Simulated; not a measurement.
Theory: DFT PBE, scalar-relativistic, plane waves, PAW. All cells share a 420 eV cutoff and Γ-centred k meshes spaced about 0.3 Å⁻¹ or finer (0.25 for metals, 2π included). No spin polarisation.

These are static total energies at zero pressure.

Compare these two cells of YbIr2, each relaxed at this level.

A. Space group P6/mmm (No. 191), hexagonal, a = 4.231 Å, c = 4.042 Å. Yb is surrounded by 12 Ir at 3.17 Å and 8 Yb at 4.04–4.23 Å; Ir is surrounded by 3 Ir at 2.44 Å and 6 Yb at 3.17 Å.

B. Space group Cmcm (No. 63), orthorhombic, a = 9.856 Å, b = 5.203 Å, c = 4.600 Å. Yb is surrounded by 4 Ir at 2.83–2.93 Å, 4 Ir at 3.22 Å and 4 Yb at 3.44–3.50 Å; Ir has 6 Ir at 2.66–2.68 Å, 2 Yb at 2.83–2.93 Å and 2 Yb at 3.22 Å.

Question: Which would you expect to be lower, and how large is the difference?

Answer: They are level within the accuracy (2 meV/atom apart, with B the lower in these runs). A has the AlB2 type, space group P6/mmm (No. 191), 20.9 Å³/atom and no gap on its mesh; B has space group Cmcm (No. 63), 19.7 Å³/atom and no gap. Counting all near atoms (those within 1.25 times the shortest distance at each site; a plus sign parts nearer from farther groups), A has Yb 12, Ir 3 and B has Yb 4+8, Ir 8+2. Both come from trial cells of a structure search, whose lowest cell (cubic Laves (C15) type, Fd-3m, 17.9 Å³/atom) lies 300 meV/atom below the lower of the two. The part of the Crystallography Open Database at hand lists YbIr2 in space group No. 227, which no cell shown has.

For metals, differences of a few meV/atom aren't resolved. Spin–orbit coupling, which can matter for Ir, is left out. A magnetic state wasn't ruled out in cells without spin, among them Cmcm. The 4f shell of Yb is treated without a Hubbard U. Trial moments fell under 0.15 μB along the way in P6/mmm and Cmcm; another start might hold them. Cells relaxed within their symmetry can be saddle points. Some structure types and database cells were kept out of the candidates from the start, so a known form may be missing.

Wall-clock times with 3 to 6 atoms in the input, where recorded: PBE single point (2 runs), 26 to 84 s each; PBE cell relaxation (3 runs), 66 s to 7.3 min each. They ran on one thread of Arm Neoverse V1. Launch command: `dft run input.yaml --threads 1 --pin off --max-ram 2560MiB --backend cpu --events-out ev --progress --plain --runs-dir out`. The times give a sense of scale, and aren't a controlled comparison. The hosts were shared with other jobs. The program was a development build.
